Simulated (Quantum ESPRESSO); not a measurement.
# AlN (F-43m): modes at Γ and the response to a field, part 2 of 5

Which modes does AlN (F-43m) have at the zone centre?

Quantum ESPRESSO 7.5; DFT PBE, scalar-relativistic, plane waves, GBRV ultrasoft pseudopotentials.

So far. Step 2 (A probe with smearing): A gap of 3.3 eV opens on this mesh, so the crystal is taken as an insulator; the start stands at 5.2 GPa. Step 4 (Self-consistent run for the response): The cell stands at -0.11 GPa, close enough for phonons.

### 5. Linear response at Γ

At q = 0 one unit cell holds all displacements; symmetry groups them into irreducible representations that are solved one by one. The response to a field gives ε∞ and the Born charges, which polar modes need.

File ph.in:

```
phonons
&INPUTPH
  prefix = 'x'
  outdir = './tmp'
  fildyn = 'g.dyn'
  tr2_ph = 1.0d-18
  epsil  = .true.
/
0.000000000000 0.000000000000 0.000000000000
```

Command:

```bash
> OMP_NUM_THREADS=1 mpirun -n 4 ph.x -nk 4 -in ph.in > ph.out
```

What it wrote:

```text
[banners, grids, parts of the stress and lines that vanish by symmetry left out]
[banner, memory and clock lines left out]
Program PHONON v.7.5

     ./tmp/x.save/

     IMPORTANT: XC functional enforced from input :
     Exchange-correlation= PBE
                           (   1   4   3   4   0   0   0)
     Any further DFT definition will be discarded
     Please, verify this is what you really want

     G-vector sticks info

     Reading collected, re-writing distributed wavefunctions in ./tmp/

     Number and degeneracy of irreps per q-point
       N         xq(1)         xq(2)         xq(3)   N irreps
       1   0.000000000   0.000000000   0.000000000       2
        3   3

     Calculation of q =    0.0000000   0.0000000   0.0000000

     phonons

     bravais-lattice index     =            2
     lattice parameter (alat)  =       8.3272  a.u.
     unit-cell volume          =     144.3576 (a.u.)^3
     number of atoms/cell      =            2
     number of atomic types    =            2
     kinetic-energy cut-off    =      55.0000  Ry
     charge density cut-off    =     440.0000  Ry
     convergence threshold     =      1.0E-18
     beta                      =       0.7000
     number of iterations used =            4
     Exchange-correlation= PBE
                           (   1   4   3   4   0   0   0)

     celldm(1)=    8.32722  celldm(2)=    0.00000  celldm(3)=    0.00000
     celldm(4)=    0.00000  celldm(5)=    0.00000  celldm(6)=    0.00000

     crystal axes: (cart. coord. in units of alat)
               a(1) = ( -0.5000  0.0000  0.5000 )
               a(2) = (  0.0000  0.5000  0.5000 )
               a(3) = ( -0.5000  0.5000  0.0000 )

     reciprocal axes: (cart. coord. in units 2 pi/alat)
               b(1) = ( -1.0000 -1.0000  1.0000 )
               b(2) = (  1.0000  1.0000  1.0000 )
               b(3) = ( -1.0000  1.0000 -1.0000 )

     Atoms inside the unit cell:

     Cartesian axes

     site n.  atom      mass           positions (alat units)
        1  Al     26.9815   tau(    1) = (    0.00000    0.00000    0.00000  )
        2  N      14.0070   tau(    2) = (   -0.75000    0.75000    0.75000  )

     Computing dynamical matrix for
                    q = (   0.0000000   0.0000000   0.0000000 )

     25 Sym.Ops. (with q -> -q+G )

     G cutoff =  772.8454  (  22419 G-vectors)     FFT grid: ( 40, 40, 40)
     G cutoff =  386.4227  (   7823 G-vectors)  smooth grid: ( 27, 27, 27)
     number of k points=    29
                       cart. coord. in units 2pi/alat
        k(    1) = (   0.0000000   0.0000000   0.0000000), wk =   0.0039062
        k(    2) = (  -0.1250000   0.1250000  -0.1250000), wk =   0.0312500
        k(    3) = (  -0.2500000   0.2500000  -0.2500000), wk =   0.0312500
        [... further k-points left out ...]

     PseudoPot. # 1 for Al read from file:
     ./pseudo/Al.upf
     Pseudo is Ultrasoft + core correction, Zval =  3.0
     Using radial grid of  893 points,  3 beta functions with:
                l(1) =   0
                l(2) =   1
                l(3) =   2
     Q(r) pseudized with  8 coefficients,  rinner =    0.900   0.900   0.900
                                                       0.900   0.900

     PseudoPot. # 2 for N  read from file:
     ./pseudo/N.upf
     Pseudo is Ultrasoft + core correction, Zval =  5.0
     Using radial grid of  729 points,  4 beta functions with:
                l(1) =   0
                l(2) =   0
                l(3) =   1
                l(4) =   1
     Q(r) pseudized with  8 coefficients,  rinner =    0.900   0.900   0.900

     Mode symmetry, T_d (-43m)  point group:

     Electric field:
     Dielectric constant
     Born effective charges as d Force / d E

     Atomic displacements:
     There are    2 irreducible representations

     Representation     1      3 modes -  To be done

     Representation     2      3 modes -  To be done

     Alpha used in Ewald sum =   2.8000

     Electric Fields Calculation

      iter #   1   av.it.:   5.3
      thresh= 1.000E-02 alpha_mix =  0.700 |ddv_scf|^2 =  1.722E-08

      iter #   2   av.it.:   9.7
      thresh= 1.312E-05 alpha_mix =  0.700 |ddv_scf|^2 =  5.572E-10

      iter #   3   av.it.:   9.6
      thresh= 2.360E-06 alpha_mix =  0.700 |ddv_scf|^2 =  5.126E-11

      iter #   4   av.it.:   9.4
      thresh= 7.159E-07 alpha_mix =  0.700 |ddv_scf|^2 =  4.115E-13

      iter #   5   av.it.:   9.7
      thresh= 6.415E-08 alpha_mix =  0.700 |ddv_scf|^2 =  4.939E-16

      iter #   6   av.it.:   9.4
      thresh= 2.222E-09 alpha_mix =  0.700 |ddv_scf|^2 =  1.001E-17

      iter #   7   av.it.:   9.1
      thresh= 3.165E-10 alpha_mix =  0.700 |ddv_scf|^2 =  1.950E-19

     End of electric fields calculation

          Dielectric constant in cartesian axis

          (       4.649352542       0.000000000      -0.000000000 )
          (       0.000000000       4.649352542      -0.000000000 )
          (      -0.000000000      -0.000000000       4.649352542 )

          Effective charges (d Force / dE) in cartesian axis without acoustic sum rule applied (asr)

           atom    1  Al    Mean Z*:        2.55333
      Ex  (        2.55333        0.00000       -0.00000 )
      Ey  (        0.00000        2.55333        0.00000 )
      Ez  (       -0.00000        0.00000        2.55333 )
           atom    2  N     Mean Z*:       -2.55805
      Ex  (       -2.55805        0.00000       -0.00000 )
      Ey  (        0.00000       -2.55805        0.00000 )
      Ez  (       -0.00000        0.00000       -2.55805 )

          Effective charges Sum: Mean:       -0.00472
             -0.00472        0.00000       -0.00000
              0.00000       -0.00472        0.00000
             -0.00000        0.00000       -0.00472

          Effective charges (d Force / dE) in cartesian axis with asr applied:
           atom    1  Al    Mean Z*:        2.55569
      E*x (        2.55569       -0.00000        0.00000 )
      E*y (       -0.00000        2.55569       -0.00000 )
      E*z (        0.00000       -0.00000        2.55569 )
           atom    2  N     Mean Z*:       -2.55569
      E*x (       -2.55569        0.00000       -0.00000 )
      E*y (        0.00000       -2.55569        0.00000 )
      E*z (       -0.00000        0.00000       -2.55569 )

     Representation #   1 modes #   1   2   3

     Self-consistent Calculation

      iter #   1   av.it.:   6.0
      thresh= 1.000E-02 alpha_mix =  0.700 |ddv_scf|^2 =  4.034E-07

      iter #   2   av.it.:  10.1
      thresh= 6.351E-05 alpha_mix =  0.700 |ddv_scf|^2 =  2.916E-09

      iter #   3   av.it.:  10.0
      thresh= 5.400E-06 alpha_mix =  0.700 |ddv_scf|^2 =  1.879E-11

      iter #   4   av.it.:  10.0
      thresh= 4.335E-07 alpha_mix =  0.700 |ddv_scf|^2 =  9.068E-14

      iter #   5   av.it.:   9.7
      thresh= 3.011E-08 alpha_mix =  0.700 |ddv_scf|^2 =  1.038E-15

      iter #   6   av.it.:   9.8
      thresh= 3.221E-09 alpha_mix =  0.700 |ddv_scf|^2 =  3.650E-17

      iter #   7   av.it.:   9.4
      thresh= 6.041E-10 alpha_mix =  0.700 |ddv_scf|^2 =  3.399E-19

     End of self-consistent calculation

     Convergence has been achieved

     Representation #   2 modes #   4   5   6

     Self-consistent Calculation

      iter #   1   av.it.:   4.6
      thresh= 1.000E-02 alpha_mix =  0.700 |ddv_scf|^2 =  2.490E-08

      iter #   2   av.it.:   9.4
      thresh= 1.578E-05 alpha_mix =  0.700 |ddv_scf|^2 =  2.006E-09

      iter #   3   av.it.:   9.4
      thresh= 4.479E-06 alpha_mix =  0.700 |ddv_scf|^2 =  2.348E-12

      iter #   4   av.it.:   9.9
      thresh= 1.532E-07 alpha_mix =  0.700 |ddv_scf|^2 =  1.596E-13

      iter #   5   av.it.:  10.0
      thresh= 3.994E-08 alpha_mix =  0.700 |ddv_scf|^2 =  4.478E-16

      iter #   6   av.it.:  10.0
      thresh= 2.116E-09 alpha_mix =  0.700 |ddv_scf|^2 =  9.603E-18

      iter #   7   av.it.:  10.3
      thresh= 3.099E-10 alpha_mix =  0.700 |ddv_scf|^2 =  2.132E-19

     End of self-consistent calculation

     Convergence has been achieved

     Number of q in the star =    1
     List of q in the star:
          1   0.000000000   0.000000000   0.000000000

          Dielectric constant in cartesian axis

          (       4.649352542       0.000000000      -0.000000000 )
          (       0.000000000       4.649352542      -0.000000000 )
          (      -0.000000000      -0.000000000       4.649352542 )

          Effective charges (d Force / dE) in cartesian axis without acoustic sum rule applied (asr)

           atom    1  Al    Mean Z*:        2.55333
      Ex  (        2.55333        0.00000       -0.00000 )
      Ey  (        0.00000        2.55333        0.00000 )
      Ez  (       -0.00000        0.00000        2.55333 )
           atom    2  N     Mean Z*:       -2.55805
      Ex  (       -2.55805        0.00000       -0.00000 )
      Ey  (        0.00000       -2.55805        0.00000 )
      Ez  (       -0.00000        0.00000       -2.55805 )

          Effective charges Sum: Mean:       -0.00472
             -0.00472        0.00000       -0.00000
              0.00000       -0.00472        0.00000
             -0.00000        0.00000       -0.00472

          Effective charges (d Force / dE) in cartesian axis with asr applied:
           atom    1  Al    Mean Z*:        2.55569
      E*x (        2.55569       -0.00000        0.00000 )
      E*y (       -0.00000        2.55569       -0.00000 )
      E*z (        0.00000       -0.00000        2.55569 )
           atom    2  N     Mean Z*:       -2.55569
      E*x (       -2.55569        0.00000       -0.00000 )
      E*y (        0.00000       -2.55569        0.00000 )
      E*z (       -0.00000        0.00000       -2.55569 )

     Diagonalizing the dynamical matrix

     q = (    0.000000000   0.000000000   0.000000000 )

 **************************************************************************
     freq (    1) =      -0.149464 [THz] =      -4.985581 [cm-1]
     freq (    2) =      -0.149464 [THz] =      -4.985581 [cm-1]
     freq (    3) =      -0.149464 [THz] =      -4.985581 [cm-1]
     freq (    4) =      19.054497 [THz] =     635.589621 [cm-1]
     freq (    5) =      19.054497 [THz] =     635.589621 [cm-1]
     freq (    6) =      19.054497 [THz] =     635.589621 [cm-1]
 **************************************************************************

     Mode symmetry, T_d (-43m)  point group:

     freq (   1-   3) =         -5.0  [cm-1]   --> T_2  G_15 P_4   I+R
     freq (   4-   6) =        635.6  [cm-1]   --> T_2  G_15 P_4   I+R
```

The job ended after 15 s (4 MPI ranks of Arm Neoverse V2, shared host).

Read from the output:

- miss of the charge sum rule: 0.004720 e
- largest acoustic frequency at the zone centre before the sum rule: -4.99 cm⁻¹
- highest optical zone-centre mode (no LO-TO term): 635.6 cm⁻¹
- lowest optical zone-centre mode: 635.6 cm⁻¹
- mean high-frequency dielectric constant: 4.649
- largest Born charge in size (third of the trace): 2.558 e

Born charge (rows field, columns displacement), before the sum rule (e), principal values of the symmetric part by kind of site:

| atom | atoms with these values | low | middle | high | mean |
| --- | --- | --- | --- | --- | --- |
| Al1 | 1 | 2.55 | 2.55 | 2.55 | 2.55 |
| N2 | 1 | -2.56 | -2.56 | -2.56 | -2.56 |

In full for Al1:

```
2.55 0.00 0.00
0.00 2.55 0.00
0.00 0.00 2.55
```

High-frequency dielectric tensor:

```
4.65 0.00 0.00
0.00 4.65 0.00
0.00 0.00 4.65
```

The acoustic modes at Γ come out as far as 5.0 cm⁻¹ from zero, where they should vanish, a small numerical error; the Born charges miss their sum rule by 0.0047 e, which is good.

### 6. Zone-centre analysis

A rigid shift of the crystal must cost nothing, but grids and finite bases break this; the acoustic sum rule is imposed before the matrix is diagonalised again. With Born charges the intensities follow, and the static dielectric tensor.

File dynmat.in:

```
&INPUT
  fildyn = 'g.dyn'
  asr    = 'simple'
  fileig = 'dynmat.eig'
  lperm  = .true.
/
```

Command:

```bash
> dynmat.x -in dynmat.in > dynmat.out
```

What it wrote:

```text
[banner, memory and clock lines left out]
Program DYNMAT v.7.5

     Reading Dynamical Matrix from file g.dyn
     ...Force constants read
     ...epsilon and Z* read
     A direction for q was not specified:TO-LO splitting will be absent

     Polarizability (A^3 units)
     multiply by 0.451172 for Clausius-Mossotti correction
         6.212250    0.000000   -0.000000
         0.000000    6.212250   -0.000000
        -0.000000   -0.000000    6.212250

     IR activities are in (D/A)^2/amu units

# mode   [cm-1]    [THz]      IR
    1      0.00    0.0000    0.0000
    2      0.00    0.0000    0.0000
    3      0.00    0.0000    0.0000
    4    635.61   19.0550   16.3432
    5    635.61   19.0550   16.3432
    6    635.61   19.0550   16.3432

Electronic dielectric permittivity tensor (relative, adimensional)
         4.649353    0.000000   -0.000000
         0.000000    4.649353   -0.000000
        -0.000000   -0.000000    4.649353

 ... with zone-center polar mode contributions
         8.682731    0.000000   -0.000000
         0.000000    8.682731    0.000000
        -0.000000    0.000000    8.682731
```

Wall time 0.49 s (1 thread).

Numbers from this step:

- mean static dielectric constant: 8.683

Unit eigenvectors of the mass-weighted matrix after the sum rule; no LO-TO term. Modes at Γ, with each element's share of the kinetic energy:

| mode | frequency (cm⁻¹) | symmetry | Al % | N % |
| --- | --- | --- | --- | --- |
| 1 | 0.0 | acoustic | 66 | 34 |
| 2 | 0.0 | acoustic | 66 | 34 |
| 3 | 0.0 | acoustic | 66 | 34 |
| 4 | 635.6 | T2 | 34 | 66 |
| 5 | 635.6 | T2 | 34 | 66 |
| 6 | 635.6 | T2 | 34 | 66 |

Displacements in mode 6 (635.6 cm⁻¹), the largest set to 1:
```
Al1  0.00  0.00 -0.52
N2   0.00  0.00  1.00
```

Degenerate modes summed, no LO-TO term. Lines of the infrared spectrum (strongest = 100):

| position (cm⁻¹) | lines merged | label | IR intensity, relative |
| --- | --- | --- | --- |
| 636 | 3 | T2 | 100 |

Static dielectric tensor (ions relaxed, fixed cell):

```
8.68 0.00 0.00
0.00 8.68 0.00
0.00 0.00 8.68
```

The rule moves no optical mode by more than 0.1 cm⁻¹.

(Continued in part 3 of 5.)

[Host names and launcher messages were left out of these logs when they were recorded.]

[Logs are printed without paths, hosts, clocks, repeated set-up lines and the standing remarks that a program may print on its own settings, such as how far it seeks lower states.]

[Hosts, paths, dates, database ids (printed as entryN), source tags and the programs' standing remarks are cut or masked in the printed files.]
